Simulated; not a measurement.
Theory: DFT PBE, scalar-relativistic, plane waves, PAW. All cells share a 420 eV cutoff and Γ-centred k meshes spaced at most about 0.3 Å⁻¹ (about 0.25 or finer for metals, 2π included). No spin polarisation.

All energies are static (0 K, no zero-point motion).

Question: Order these relaxed structures of Si2BiTe2 by energy, lowest first, with the energy over the lowest of them.
A.

Space group P4/mmm (No. 123). a = 4.400 Å, b = 4.400 Å, c = 10.761 Å, α = 90.00°, β = 90.00°, γ = 90.00°
| atom | site | symmetry | x | y | z |
| --- | --- | --- | --- | --- | --- |
| Si | 2h | 4mm | 0.5000 | 0.5000 | 0.7697 |
| Bi | 1d | 4/mmm | 0.5000 | 0.5000 | 0.5000 |
| Te | 1b | 4/mmm | 0.0000 | 0.0000 | 0.5000 |
| Te | 1c | 4/mmm | 0.5000 | 0.5000 | 0.0000 |

B.

Space group P6/mmm (No. 191). a = 5.282 Å, b = 5.282 Å, c = 5.636 Å, α = 90.00°, β = 90.00°, γ = 120.00°
```json
{"atom": "Si", "site": "2c", "symmetry": "-6m2", "x": "0.3333", "y": "0.6667", "z": "0.0000"}
{"atom": "Bi", "site": "1a", "symmetry": "6/mmm", "x": "0.0000", "y": "0.0000", "z": "0.0000"}
{"atom": "Te", "site": "2d", "symmetry": "-6m2", "x": "0.3333", "y": "0.6667", "z": "0.5000"}
```

C.

Space group P4/mmm (No. 123). a = 5.185 Å, b = 5.185 Å, c = 5.893 Å, α = 90.00°, β = 90.00°, γ = 90.00°
```
atom  site  symmetry       x       y       z
  Si    2e      mmm. 0.0000  0.5000  0.5000
  Bi    1c     4/mmm  0.5000  0.5000  0.0000
  Te    1a     4/mmm  0.0000  0.0000  0.0000
  Te    1b     4/mmm  0.0000  0.0000  0.5000
```

Answer: B (0 meV/atom), A (438 meV/atom), C (536 meV/atom). C holds Te–Te chains (shortest 2.95 Å) (bonds between like non-metal atoms; other contacts aren't counted). All come from invented guesses. The lowest form computed isn't among them: it has space group P-3m1 (No. 164), 29.2 Å³/atom and lies 0.38 eV/atom below the best shown. Even the lowest of the cells shown lies +0.49 eV/atom against the elements.

These runs have no spin–orbit coupling, which can matter for Bi and Te. In P6/mmm, P4/mmm at 41.7 Å³/atom, P4/mmm at 31.7 Å³/atom an odd number of electrons in the primitive cell allows no gap without spin; a larger cell or a magnetic state could open one. Cells relaxed within their symmetry can be saddle points. Some types were kept out of the candidates beforehand, so the set may lack a known form.
